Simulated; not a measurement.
Method: DFT PBE, scalar-relativistic, plane waves, PAW, and for the lanthanide a 4f-in-core norm-conserving potential. All cells share a 690 eV cutoff and Γ-centred k meshes spaced at most about 0.3 Å⁻¹ (about 0.25 or finer for metals, 2π included). No spin polarisation.

Each guess is relaxed in cell and atoms at zero pressure, on a coarse mesh first where it starts far from rest and then on a converged one. The steps can't lower the symmetry of the start, but it can rise. Energies are static (0 K, no zero-point motion).

Two unrelaxed guesses for Tm3C2:

Guess 1.

```yaml
crystal:
  lattice:
    - [3.69367, 0.00000, 0.00000]
    - [-1.84684, 3.19881, 0.00000]
    - [0.00000, 0.00000, 9.37875]
  atoms:
    - { symbol: Tm, position: [0.00000, 0.00000, 0.21937] }
    - { symbol: Tm, position: [0.00000, 0.00000, 0.78063] }
    - { symbol: Tm, position: [0.00000, 0.00000, 0.50000] }
    - { symbol: C, position: [0.33333, 0.66667, 0.50000] }
    - { symbol: C, position: [0.66667, 0.33333, 0.50000] }
```

Guess 2.

```yaml
crystal:
  lattice:
    - [4.75708, 0.00000, 0.00000]
    - [0.00000, 4.75708, 0.00000]
    - [0.00000, 0.00000, 4.75708]
  atoms:
    - { symbol: Tm, position: [0.50000, 0.00000, 0.00000] }
    - { symbol: Tm, position: [0.00000, 0.50000, 0.00000] }
    - { symbol: Tm, position: [0.00000, 0.00000, 0.50000] }
    - { symbol: C, position: [0.00000, 0.00000, 0.00000] }
    - { symbol: C, position: [0.50000, 0.50000, 0.50000] }
```

Problem. Where do they end, and which end is lower?

Solution. Guess 2 ends lower, by 1.29 eV/atom. Guess 1: P6/mmm at 22.2 Å³/atom → P6/mmm at 25.4 Å³/atom; Guess 2: Pm-3m at 21.5 Å³/atom → Pm-3m at 19.5 Å³/atom. Counting C atoms around Tm (those within 1.25 times the shortest such distance or 1.15 times the sum of covalent radii, 1.27 where that leaves under three; a plus sign parts nearer from farther groups; the shortest distance is added where it exceeds 1.18 times the sum of covalent radii; a slash parts the counts of unlike sites), the end of guess 1 has Tm 6/6 from 3.9 Å and the end of guess 2 has Tm 2+4. End of guess 1. Conventional cell: a = 3.944 Å, c = 9.444 Å. Around Tm on a site of symmetry 6mm lie 2 Tm at 3.06–3.19 Å, 6 C at 3.92 Å and 6 Tm at 3.94 Å; Tm on a site of symmetry 6/mmm is surrounded by 6 C at 2.28 Å and 2 Tm at 3.19 Å; around C lie 3 C at 2.28 Å, 3 Tm at 2.28 Å and 6 Tm at 3.92 Å. End of guess 2. Conventional cell: a = 4.606 Å. Around Tm lie 2 C at 2.30 Å, 4 C at 3.26 Å and 8 Tm at 3.26 Å; around C on its first site lie 6 Tm at 2.30 Å; around C on its second site lie 12 Tm at 3.26 Å.

Ends held by symmetry can be saddle points. Neither end is the lowest form computed: that has space group P-4m2 (No. 115) and lies 0.41 eV/atom below the better end. Even the lowest of the cells shown lies +0.45 eV/atom against the elements. In Pm-3m, P6/mmm an odd number of valence electrons (the lanthanide is held trivalent, its 4f shell in the core) allows no gap without spin; another valence of the lanthanide, a larger cell or a magnetic state could open one. Some structure types and database cells were kept out of the candidates from the start, so a known form may be missing.

The lanthanide is trivalent by construction, without f bands, f moments or other valences. The reference runs of the other elements, and any phases without the lanthanide, used 420 eV, which shifts energies against them by under 10 meV/atom. The lanthanide's reference is the lowest of its hcp, dhcp and fcc cells.
